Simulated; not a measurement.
# Two states of CsMnF$_{3}$

```xyz
10
Lattice="0.0000 4.3038 4.3038 4.3038 0.0000 4.3038 4.3038 4.3038 0.0000" Properties=species:S:1:pos:R:3 pbc="T T T"
Mn    0.0000    0.0000    0.0000
Mn    4.3038    4.3038    4.3038
F     2.1519    4.3038    4.3038
F     6.4557    4.3038    4.3038
F     4.3038    2.1519    4.3038
F     4.3038    6.4557    4.3038
F     4.3038    4.3038    2.1519
F     4.3038    4.3038    6.4557
Cs    2.1519    2.1519    2.1519
Cs    6.4557    6.4557    6.4557
```

The numbers come from plane-wave PAW DFT: PBE, 420 eV, 4×4×4 Γ-centred k points, fermi-dirac occupations (width 0.0114 eV). Nothing was relaxed.

State A: Mn1 up, Mn2 down (collinear spin). State B: Mn1 up, Mn2 up (collinear spin).

Compare the two self-consistent states.

State A is lower by 13.1 meV an atom at zero smearing.

| state | free energy (meV/atom) | largest moment in a small sphere (μB) | net moment (μB/cell) | gap on mesh (eV) | pressure (GPa) | largest force (eV/Å) |
| --- | --- | --- | --- | --- | --- | --- |
| A | 0.0 | 4.17 | 0.00 | 3.08 | 3.3 | 0.00 |
| B | 13.1 | 4.22 | 10.00 | 1.80 | 3.9 | 0.00 |

Origin: a known structure type with other elements, at an estimated volume, so it need not be a known compound.

Time and hardware: of two timed runs behind this (inputs of 10 atoms), the shorter took 37 s of wall time and the longer 49 s, on 2 threads (processor not recorded). The program was a development build.
